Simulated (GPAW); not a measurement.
The system is AlO.

```
CELL_PARAMETERS angstrom
2.76919 0.00000 0.00000
0.00000 2.76919 0.00000
0.00000 0.00000 2.76919
ATOMIC_POSITIONS crystal
Al 0.50000 0.50000 0.50000
O 0.00000 0.00000 0.00000
```

The cell was built by a generator and needn't be a form met in nature.

* Program: GPAW 26.7.0
* Task: relaxation of cell and atoms
* Functional: SCAN
* Potentials or basis: GPAW PAW data sets (gpaw-data 1.2.1)
* Cutoff: 800 eV
* Basis: pw
* k mesh: 8 × 8 × 8
* Occupations: fermi-dirac, width 0.05 eV
* Spin: no spin polarisation

At the start: pressure -4.2 GPa; volume 10.62 Å³/atom.

**Question.** How do energy, volume and symmetry change on relaxing?

**Answer.** Over 4 steps the energy falls by 3.1 meV/atom and the volume is 10.26 Å³/atom (-3.3 %); space group Pm-3m (No. 221, to 0.05 Å).

The path:
| step | energy change (eV) | largest force (eV/Å) | pressure (GPa) | volume (Å³) |
| --- | --- | --- | --- | --- |
| 1 | 0.0000 | 0.0000 | -4.17 | 21.24 |
| 2 | -0.0028 | 0.0000 | -3.39 | 21.11 |
| 3 | -0.0062 | 0.0000 | -0.36 | 20.58 |
| 4 | -0.0062 | 0.0000 | 0.07 | 20.52 |

Final structure:
```
Al O
1.0
     2.73793    0.00000    0.00000
     0.00000    2.73793    0.00000
     0.00000    0.00000    2.73793
Al O
1 1
Direct
  0.50000 0.50000 0.50000
  0.00000 0.00000 0.00000
```

Caveat: the real-space grid changes only in steps as the cell moves; the PAW data sets were made with another functional, which shifts forces and pressure a little; an odd number of electrons without spin polarisation forces a metal; a magnetic or distorted state may lie lower.

The SCAN cell relaxation behind this (2 atoms in its input) took 94 s of wall time on one thread of Arm Neoverse V2. The host was shared, so the time is rough.
